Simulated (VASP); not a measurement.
Wanted: the native input for a VASP 6.6.1 run.

```yaml
Task: relaxation of cell and atoms
Functional: PBE
Potentials_or_basis: VASP PAW PBE potentials, release 64 (Hf_pv, Ge_d)
Cutoff: 520 eV
k_mesh: 8 × 8 × 8
Occupations: gaussian, width 0.1 eV
Spin: no spin polarisation
Further_INCAR_settings: ALGO = Normal; EDIFF = 1e-06; IBRION = 2; EDIFFG = -0.01; NSW = 90; ISIF = 3
```

The structure of HfGe2 lies in POSCAR:

```
HfGe2
1.0
    1.9270000000     -7.5190000000      0.0000000000
    1.9270000000      7.5190000000      0.0000000000
    0.0000000000      0.0000000000      3.7690000000
Hf Ge
2 4
Direct
    0.1040031900      0.8959968100      0.2500000000
    0.8959968100      0.1040031900      0.7500000000
    0.2495012600      0.7504987400      0.7500000000
    0.7504987400      0.2495012600      0.2500000000
    0.4382896700      0.5617103300      0.2500000000
    0.5617103300      0.4382896700      0.7500000000
```

The cell was built by a generator and needn't be a form met in nature.

These files were run (other wordings do the same):

INCAR

```
SYSTEM = HfGe2
PREC = Accurate
ENCUT = 520
EDIFF = 1E-6
ISMEAR = 0
SIGMA = 0.1
LREAL = .FALSE.
LASPH = .TRUE.
NELM = 120
ALGO = Normal
ISIF = 3
LWAVE = .FALSE.
LCHARG = .FALSE.
GGA = PE
IBRION = 2
NSW = 90
EDIFFG = -0.01
KPAR = 8
```

KPOINTS

```
Automatic mesh
0
G
  8 8 8
  0 0 0
```

Potentials or basis: VASP PAW PBE potentials, release 64 (Hf_pv, Ge_d).

Run with:

```sh
$ cat potpaw_PBE.64/Hf_pv/POTCAR potpaw_PBE.64/Ge_d/POTCAR > POTCAR
$ mpirun -np 8 vasp_std > vasp.out
```

Results of the run:

```yaml
Relaxed_volume: 18.11 Å³/atom
Relaxed_cell: a = 7.711 Å, b = 7.711 Å, c = 3.800 Å, α = 90.00°, β = 90.00°, γ = 151.25°
Space_group_after_relaxing_to_0.05_Å: Cmcm (No. 63)
Energy_gained_by_relaxing: 1.6 meV/atom
Ionic_steps: 7
Pressure_after_relaxing: 0.0 GPa
Largest_force_after_relaxing: 0.008 eV/Å
Band_gap_on_the_k_mesh: none (metal or under the smearing width)
```

It took 5.5 min on 8 MPI ranks on Intel(R) Xeon(R) 6975P-C (Granite Rapids), on a shared host, peak memory 0.64 GiB a rank.
